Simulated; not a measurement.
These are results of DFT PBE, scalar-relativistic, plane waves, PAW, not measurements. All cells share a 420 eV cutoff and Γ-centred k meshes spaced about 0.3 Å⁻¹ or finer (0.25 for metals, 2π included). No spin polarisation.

All energies are static (0 K, no zero-point motion).

Two forms of CaZr2N2 were relaxed alike.

A.

```yaml
crystal:
  lattice:
    - [-1.73020, 2.26922, 5.24215]
    - [1.73020, -2.26922, 5.24215]
    - [1.73020, 2.26922, -5.24215]
  atoms:
    - { symbol: Ca, position: [0.00000, 0.00000, 0.00000] }
    - { symbol: Zr, position: [0.68912, 0.68912, 0.00000] }
    - { symbol: Zr, position: [0.31088, 0.31088, 0.00000] }
    - { symbol: N, position: [0.81882, 0.31882, 0.50000] }
    - { symbol: N, position: [0.18118, 0.68118, 0.50000] }
```

B.

```yaml
crystal:
  lattice:
    - [3.30193, 0.00000, 0.00000]
    - [-1.65097, 2.85956, 0.00000]
    - [0.00000, 0.00000, 16.88042]
  atoms:
    - { symbol: Ca, position: [0.00000, 0.00000, 0.49654] }
    - { symbol: Ca, position: [0.00000, 0.00000, 0.99653] }
    - { symbol: Zr, position: [0.33333, 0.66667, 0.18451] }
    - { symbol: Zr, position: [0.66667, 0.33333, 0.68451] }
    - { symbol: Zr, position: [0.33333, 0.66667, 0.83489] }
    - { symbol: Zr, position: [0.66667, 0.33333, 0.33489] }
    - { symbol: N, position: [0.33333, 0.66667, 0.41034] }
    - { symbol: N, position: [0.66667, 0.33333, 0.91034] }
    - { symbol: N, position: [0.00000, 0.00000, 0.25805] }
    - { symbol: N, position: [0.00000, 0.00000, 0.75805] }
```

Task: Which form is favoured at zero pressure, and by what margin per atom?

Result: B is lower, by 42 meV/atom. A has space group Immm (No. 71), 16.5 Å³/atom and no gap on its mesh; B has space group P6_3mc (No. 186), 15.9 Å³/atom and no gap. Counting N atoms around Ca and Zr (those within 1.25 times the shortest such distance or 1.15 times the sum of covalent radii; a slash parts the counts of unlike sites), A has Ca 4, Zr 4 and B has Ca 3, Zr 3/6. The denser one is the lower, and pressure would at first widen the difference. In A, Ca is surrounded by 4 N at 2.57 Å, 2 Zr at 3.26 Å, 2 Ca at 3.46 Å and 8 Zr at 3.47 Å; around Zr lie 4 N at 2.20–2.27 Å, 4 Zr at 3.13 Å, 1 Ca at 3.26 Å, 2 Zr at 3.46 Å and 4 Ca at 3.47 Å; around N lie 4 Zr at 2.20–2.27 Å and 2 Ca at 2.57 Å. In B, around Ca lie 3 N at 2.40 Å, 6 Ca at 3.30 Å, 3 Zr at 3.33 Å and 3 Zr at 3.70 Å; around Zr on its first site lie 3 N at 2.27 Å, 9 Zr at 3.17–3.30 Å and 3 Ca at 3.70 Å; N on its first site has 3 Zr at 2.29 Å and 3 Ca at 2.40 Å; 2 more sites not described. Both come from trial cells of a structure search.

Trial moments fell under 0.15 μB along the way in Immm and P6_3mc; another start might hold them. With atoms moved at random, A and B came back.

Wall-clock times, where recorded: PBE single point (2 runs, 5 to 10 atoms), 12 to 14 s each on one thread; PBE cell relaxation (2 runs, 5 to 10 atoms), 2.1 to 2.6 min each on one thread; PBE phonon run, 20 min on 3 threads. They ran on Intel Xeon 6975P-C (Granite Rapids). Launch command of the longest: `dft run input.yaml --threads 3 --pin off --max-ram 7680MiB --backend cpu --events-out ev --progress --plain --runs-dir out`. The times give a sense of scale, and aren't a controlled comparison. The hosts were shared, so the times are rough. The program was a development build.
